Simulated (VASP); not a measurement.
# From VASP inputs to the unnamed code: BeSe (zincblende)

INCAR

```
LCHARG = .FALSE.
ENCUT = 600
NBANDS = 11
NELM = 120
PREC = Accurate
EDIFF = 1E-7
IBRION = 2
LWAVE = .FALSE.
EDIFFG = -5E-3
ISMEAR = -1
GGA = CA
LASPH = .TRUE.
LREAL = .FALSE.
SIGMA = 0.02
NSW = 40
ISIF = 3
```

KPOINTS

```
KPOINTS created by Atomic Simulation Environment
0
Gamma
8 8 8
0 0 0
```

POSCAR

```
Be Se
 1.0000000000000000
     0.0000000000000000    2.5889072756181974    2.5889072756181974
     2.5889072756181974    0.0000000000000000    2.5889072756181974
     2.5889072756181974    2.5889072756181974    0.0000000000000000
 Be  Se
   1   1
Cartesian
  0.0000000000000000 -0.0000000000000000 -0.0000000000000000
  1.2944536378090987  1.2944536378090987  1.2944536378090987
```

VASP ran with the recommended LDA PAW datasets (8 valence electrons in the cell).

Write an unnamed-code input for this cell and level of theory.



```yaml
crystal:
  lattice:
    - [0.0, 2.5889072756, 2.5889072756]
    - [2.5889072756, 0.0, 2.5889072756]
    - [2.5889072756, 2.5889072756, 0.0]
  atoms:
    - { symbol: Be, position: [0.0, 0.0, 0.0] }
    - { symbol: Se, position: [0.25, 0.25, 0.25] }
kpoints:
  mp_grid: { grid: [8, 8, 8] }
hamiltonian:
  xc: lda
scf:
  occupations: { method: fermi_dirac, width: 0.02 }
relax:
  f_tol: 0.005
  cell: {}
```

Other inputs would serve too.

```csv
,VASP,unnamed code
relaxed cell vector lengths,"3.597, 3.597, 3.597 Å","3.593, 3.593, 3.593 Å"
relaxed cell volume,32.92 Å³,32.81 Å³
```

Each program uses its own PAW datasets. VASP's cell holds 8 valence electrons and the unnamed code's 18. LDA means the Perdew–Zunger form with relativistic exchange in VASP and the Perdew–Wang form in the unnamed code.

The LDA relaxation behind this (2 atoms in its input) took 12 s on one MPI rank of Intel Xeon Platinum 8488C. The command was `mpirun -np 1 vasp_std`. The host was shared with other jobs.
